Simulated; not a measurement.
CsBr: what relativity and spin–orbit coupling change

```
CELL_PARAMETERS angstrom
0.00000 3.69216 3.69216
3.69216 0.00000 3.69216
3.69216 3.69216 0.00000
ATOMIC_POSITIONS crystal
Cs 0.00000 0.00000 0.00000
Br 0.50000 0.50000 0.50000
```

Atom numbers follow the list: Cs1, Br2.

The cell was built from the rocksalt type and relaxed in the same program, and has space group Fm-3m; it needn't be a known or the stable phase.

One fixed cell is solved with PBE by full-potential LAPW under different relativistic treatments. Pressure is positive in compression.

Sampling and basis: a Γ-centred 10×10×10 k mesh, Fermi–Dirac smearing of 0.03 eV, basis error target 1 meV/atom, no spin polarisation.

```tsv
setting	P (GPa)	gap on the k mesh (eV)
scalar-relativistic	0.03	4.28
non-relativistic	?	4.69
with spin–orbit coupling	0.02	?
scalar-relativistic, point nuclei	0.03	4.28
scalar-relativistic, inner shells corrected to Dirac	0.03	4.28
```

(1) Give the missing entry: row "with spin–orbit coupling", column "gap on the k mesh (eV)".

(2) Give the missing entry: row "non-relativistic", column "P (GPa)".

## Answers

(1) 4.12.

(2) 0.21.

Time and hardware: 5 timed runs behind this (inputs of 2 atoms) needed 11 s to 2.2 min of wall time each (median 14 s), on one thread (processor not recorded). Launch command of the longest: `dft run input.yaml --threads 1 --pin off --max-ram 2048MiB --backend cpu --events-out ev --progress --plain --runs-dir out`. The program was a development build.
